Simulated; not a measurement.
A 10-atom cell of Ba₂HfTiO₆ built on tetragonal BaTiO3 (relaxed group Pmm2) was relaxed with 3 functionals in a plane-wave code, cell and atoms free, the symmetry of the start kept (meshes: PBE 6×4×6, r2SCAN 6×4×6, PBEsol 6×4×6). Simulation only: spin-unpolarised, and no claim that this is the phase found in nature.

The PBEsol result:
```
Ba Ti O Hf
1.0
     4.07863    0.00000    0.00000
     0.00000    8.06798    0.00000
     0.00000    0.00000    4.12970
Ba Ti O Hf
2 1 6 1
Direct
  0.50000 0.24139 0.41762
  0.50000 0.75861 0.41762
  0.00000 0.00000 0.89464
  0.50000 0.00000 0.93210
  0.00000 0.23976 0.93968
  0.00000 0.00000 0.45306
  0.50000 0.50000 0.92970
  0.00000 0.76024 0.93968
  0.00000 0.50000 0.42952
  0.00000 0.50000 0.92639
```

The symmetry is Pmm2 (No. 25, orthorhombic); a = 4.079 Å, b = 8.068 Å, c = 4.130 Å in the conventional setting, 13.59 Å³ an atom. Around Ba lie 12 O at 2.80–2.97 Å; around Ti lie 6 O at 1.82–2.31 Å; around O lie 2 Ti at 2.05 Å and 4 Ba at 2.80–2.88 Å; around O lie 1 Ti at 1.94 Å and 1 Hf at 2.10 Å and 4 Ba at 2.84–2.97 Å; around O lie 2 Ti at 1.82–2.31 Å and 4 Ba at 2.82 Å; around Hf lie 6 O at 2.04–2.10 Å; around O lie 2 Hf at 2.04 Å and 4 Ba at 2.90–2.97 Å; around O lie 2 Hf at 2.05–2.08 Å and 4 Ba at 2.92 Å.

Problem. Order the functionals by the relaxed volume, smallest first.
A. PBE
B. r2SCAN
C. PBEsol

Solution. C (13.59 Å³/atom), B (13.83 Å³/atom), A (14.13 Å³/atom).

Problem. What lattice does r2SCAN give?

Solution. a = 4.099 Å, b = 8.112 Å, c = 4.158 Å; the volume differs by +1.7 % from PBEsol's. Ba has 12 O at 2.82–2.98 Å; Ti has 6 O at 1.82–2.34 Å; O has 2 Ti at 2.06 Å and 4 Ba at 2.82–2.90 Å (further sites aren't listed).

Problem. What lattice does PBE give?

Solution. a = 4.127 Å, b = 8.158 Å, c = 4.198 Å; the volume differs by +4.0 % from PBEsol's. Around Ba lie 12 O at 2.83–3.02 Å; around Ti lie 6 O at 1.81–2.38 Å; around O lie 2 Ti at 2.07 Å and 4 Ba at 2.83–2.93 Å (further sites aren't listed).

Problem. Held at the r2SCAN cell, what mean stress does PBE find, and does its sign point to its own minimum?

Solution. Yes. PBE +3.30 GPa, and its relaxed volume is +2.2 % from r2SCAN's. Compression counts positive, so a positive stress asks for a larger cell.

Wall time of the runs with 10 atoms in the input: PBE band structure, 34 s; PBEsol relaxation, 2.6 min; r2SCAN relaxation, 3.2 min; PBE relaxation, 3.3 min. They ran on 2 threads of AMD EPYC 7R13 (Zen 3). Launch command: `dft run input.yaml --threads 2 --pin off --max-ram 29491MiB --backend cpu --events-out ev --progress --plain --runs-dir out`. The times give a sense of scale, and aren't a controlled comparison. The hosts were shared, and the program was a development build.
